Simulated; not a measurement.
# AlH3: XPS core lines

Cell: a COD entry whose atoms were relaxed with PBE, the cell held, repeated to a supercell; a hole's nearest image is 6.4 Å away.

Space group R-3c:H (No. 167); a = 4.4309, c = 11.7744 Å, γ = 120.00°.

```
site  Wyckoff  site symmetry       x       y       z
 Al1       6b            -3.  0.0000  0.0000  0.0000
  H9      18e             .2  0.3016  0.3333  0.5833
```

One atom of each set is listed; the run and its k-mesh use a cell of 32 atoms with edges of 6.45, 6.45, 6.45 Å.

The numbers come from a DFT calculation (PBE, plane waves and PAW, scalar-relativistic, 420 eV cutoff, Γ-centred 3×3×3 k-points, fixed occupations).

Each value is a total-energy difference between the cell with one core hole and the ground state (ΔSCF), counted from the top of the valence band. The cell with the hole is spin-polarised, as the shell with the hole is left with one unpaired spin. The periodic images are corrected with the calculated ε∞ = 4.48, 4.48, 4.68.

**Question.** What binding energies does the calculation give for Al 2p?

**Answer.** 

| line | atom | first shell | E_B (eV) | j = l + ½ / j = l − ½ (eV) |
| --- | --- | --- | --- | --- |
| Al 2p | 1 | 6 H at 1.72 Å | 72.1 | 71.9 / 72.3 |

For p, d and f shells E_B is the weighted mean of the two lines, whose splitting comes from the free atom's Dirac orbitals.

The program doubts some values: the potential far from the hole hasn't levelled off. Absolute PBE values can be off by an eV or more. Multiplets, satellites and widths aren't calculated.

Run time: the run behind this (32 atoms in its input) took 22 s (wall time) on one thread of Arm Neoverse V2. Command: `dft run input.yaml --threads 1 --pin off --max-ram 2560MiB --backend cpu --events-out ev --progress --plain --runs-dir out`. The host was shared, and the program was a development build.
